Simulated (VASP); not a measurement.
# GaP, effective masses: which settings are enough?

GaP, F-43m (no. 216), 2 atoms in the cell. PBE, spin-orbit coupling, effective masses by finite differences; PAW potentials Ga_d, P (PBE set). VASP 6.6.1.

Wanted: masses at the band edges within 5 %; gap between the edges within 0.01 eV.

POSCAR:
```
GaP
1.0
    0.0000000000      2.7252500000      2.7252500000
    2.7252500000      0.0000000000      2.7252500000
    2.7252500000      2.7252500000      0.0000000000
Ga P
1 1
Direct
    0.0000000000      0.0000000000      0.0000000000
    0.7500000000      0.7500000000      0.7500000000
```

The series start from Step in k (1/Å): 0.02; Cutoff ENCUT (eV): 500; k mesh: 7 × 7 × 7; SCF threshold EDIFF (eV): 1e-8. Each series keeps the choices made before it, and each single choice may use up half of a tolerance. Times cover all steps of a run.

## Step in k (1/Å)

| Step in k (1/Å) | Masses at the band edges, largest deviation | Gap between the edges (eV) |
|---|---|---|
| 0.1 | 88 % | 1.563 |
| 0.05 | 24 % | 1.563 |
| 0.02 | 2.8 % | 1.563 |
| 0.008 (reference) | 0 % | 1.563 |

## Cutoff ENCUT (eV)

| Cutoff ENCUT (eV) | Masses at the band edges, largest deviation | Gap between the edges (eV) |
|---|---|---|
| 300 | 0.11 % | 1.565 |
| 400 | 1.6 % | 1.563 |
| 500 | 0.027 % | 1.563 |
| 700 (reference) | 0 % | 1.563 |

## k mesh

| k mesh | Masses at the band edges, largest deviation | Gap between the edges (eV) |
|---|---|---|
| 3 × 3 × 3 | 3 % | 1.502 |
| 5 × 5 × 5 | 0.48 % | 1.556 |
| 7 × 7 × 7 | 0.11 % | 1.565 |
| 9 × 9 × 9 | 0.027 % | 1.567 |
| 12 × 12 × 12 (reference) | 0 % | 1.567 |

## SCF threshold EDIFF (eV)

| SCF threshold EDIFF (eV) | Masses at the band edges, largest deviation | Gap between the edges (eV) |
|---|---|---|
| 0.0001 | 0.027 % | 1.565 |
| 1e-6 | 0 % | 1.565 |
| 1e-8 (reference) | 0 % | 1.565 |

## Question

The rows run from the loosest to the tightest. For each series: choose the loosest value from which every tighter one stays within half of the tolerance.

## Answer

- Step in k (1/Å): 0.008, the tightest run, since the next looser one is off by more than half of the tolerance (convergence isn't shown beyond it)
- Cutoff ENCUT (eV): 300
- k mesh: 7 × 7 × 7
- SCF threshold EDIFF (eV): 0.0001

## All choices together

| Input | Masses at the band edges, largest deviation | Gap between the edges (eV) |
|---|---|---|
| program defaults, k points 0.5 per Å apart (naive) | 6.3 % | 1.537 |
| chosen settings | 0.2 % | 1.565 |
| reference settings throughout | 0 % | 1.565 |

The chosen settings stay within the tolerance of the reference run, but the reference itself isn't shown to be converged in: Step in k (1/Å).

Values of the reference run: Masses at the band edges: 0.3742, 0.3742, 0.3742, 0.1419, 0.1419, 0.1419, 0.229, 0.229, 1.045 free-electron masses, hole edge first: the three principal ones of a single band, or those along x, y, z by size for each band that meets at the edge.

## The input

INCAR.step1:
```
SYSTEM = GaP
PREC     = Accurate       ! precision mode
ENCUT    = 300            ! plane-wave cutoff, eV
EDIFF    = 1E-4           ! SCF threshold, eV
ISMEAR   = 0              ! smearing method
SIGMA    = 0.02           ! smearing width, eV
LASPH    = .TRUE.         ! aspherical terms in the spheres
LREAL    = .FALSE.        ! projectors in reciprocal space
ALGO     = Normal         ! electronic algorithm
NELM     = 120            ! most SCF steps
LWAVE    = .TRUE.         ! write WAVECAR
LCHARG   = .FALSE.        ! write CHGCAR
NBANDS   = 30             ! bands
KPAR     = 2            
GGA      = PE             ! functional
LSORBIT  = .TRUE.         ! spin-orbit coupling
GGA_COMPAT= .FALSE.      
MAGMOM   = 6*0            ! initial moments
```

INCAR.step2, as INCAR.step1 but for:
```
+ ISTART = 1
+ LORBIT = 10
```

INCAR.step3, as INCAR.step2 but for:
```
- LWAVE = .TRUE.
+ LWAVE = .FALSE.
```

KPOINTS:
```
Automatic mesh
0
Gamma
  7 7 7
  0 0 0
```

KPOINTS_OPT.step1:
```
path GXWKGLUWLK,UX
16
line-mode
reciprocal
 0.0000000000  0.0000000000  0.0000000000  G
 0.5000000000  0.0000000000  0.5000000000  X

 0.5000000000  0.0000000000  0.5000000000  X
 0.5000000000  0.2500000000  0.7500000000  W

 0.5000000000  0.2500000000  0.7500000000  W
 0.3750000000  0.3750000000  0.7500000000  K

 0.3750000000  0.3750000000  0.7500000000  K
 0.0000000000  0.0000000000  0.0000000000  G

 0.0000000000  0.0000000000  0.0000000000  G
[... 6 lines left out ...]
 0.5000000000  0.2500000000  0.7500000000  W

 0.5000000000  0.2500000000  0.7500000000  W
 0.5000000000  0.5000000000  0.5000000000  L

 0.5000000000  0.5000000000  0.5000000000  L
 0.3750000000  0.3750000000  0.7500000000  K

 0.6250000000  0.2500000000  0.6250000000  U
 0.5000000000  0.0000000000  0.5000000000  X
```

KPOINTS_OPT.step2:
```
band edges and their surroundings
46
Reciprocal
  0.0000000000   0.0000000000   0.0000000000 1
  0.0000000000   0.0130121103   0.0130121103 1
  0.0000000000  -0.0130121103  -0.0130121103 1
  0.0130121103   0.0000000000   0.0130121103 1
 -0.0130121103   0.0000000000  -0.0130121103 1
  0.0130121103   0.0130121103   0.0000000000 1
 -0.0130121103  -0.0130121103   0.0000000000 1
  0.0130121103   0.0130121103   0.0260242205 1
 -0.0130121103   0.0130121103   0.0000000000 1
[... 30 lines left out ...]
  0.4285714300   0.4155593197   0.0130121103 1
  0.4285714300   0.4415835403  -0.0130121103 1
  0.4025472095   0.4155593197  -0.0130121103 1
  0.4377723814   0.4377723814   0.0184019028 1
  0.4193704786   0.4193704786  -0.0184019028 1
  0.4435965207   0.4435965207   0.0150250907 1
  0.4135463393   0.4135463393  -0.0150250907 1
```

KPOINTS_OPT.step3:
```
band edges and their surroundings
46
Reciprocal
  0.0000000000   0.0000000000   0.0000000000 1
  0.0000000000   0.0034698961   0.0034698961 1
  0.0000000000  -0.0034698961  -0.0034698961 1
  0.0034698961   0.0000000000   0.0034698961 1
 -0.0034698961   0.0000000000  -0.0034698961 1
  0.0034698961   0.0034698961   0.0000000000 1
 -0.0034698961  -0.0034698961   0.0000000000 1
  0.0034698961   0.0034698961   0.0069397921 1
 -0.0034698961   0.0034698961   0.0000000000 1
[... 30 lines left out ...]
  0.4258039097   0.4223340137   0.0034699003 1
  0.4258039097   0.4292738058  -0.0034698918 1
  0.4188641176   0.4223340137  -0.0034698918 1
  0.4282574968   0.4282574968   0.0049071783 1
  0.4233503227   0.4233503227  -0.0049071698 1
  0.4298106006   0.4298106006   0.0040066951 1
  0.4217972189   0.4217972189  -0.0040066866 1
```

Commands (each step's output is kept before the next begins):
```
cat potpaw_PBE.64/Ga_d/POTCAR potpaw_PBE.64/P/POTCAR > POTCAR
cp INCAR.step1 INCAR
cp KPOINTS_OPT.step1 KPOINTS_OPT
mpirun -np 2 vasp_ncl > vasp.out
cp INCAR.step2 INCAR
cp KPOINTS_OPT.step2 KPOINTS_OPT
mpirun -np 2 vasp_ncl > vasp.out
cp INCAR.step3 INCAR
cp KPOINTS_OPT.step3 KPOINTS_OPT
mpirun -np 2 vasp_ncl > vasp.out
```

Limits: very small steps in k measure the noise of the levels more than their curvature.

The chosen input took VASP 6.6.1 434 s on 2 cores (AMD EPYC 7R43 (Zen 3)), a shared host.

## An input that fails: step far under the noise of the levels

It runs to its end, but against the unchanged starting input it is off by 148 % in the masses at the band edges, 0.000 eV in the gap between the edges.

Step in k (1/Å): 0.02 becomes 0.0005.

Changes against the starting input:
```
(step 3)
- EDIFF = 1e-08
+ EDIFF = 0.0001
```
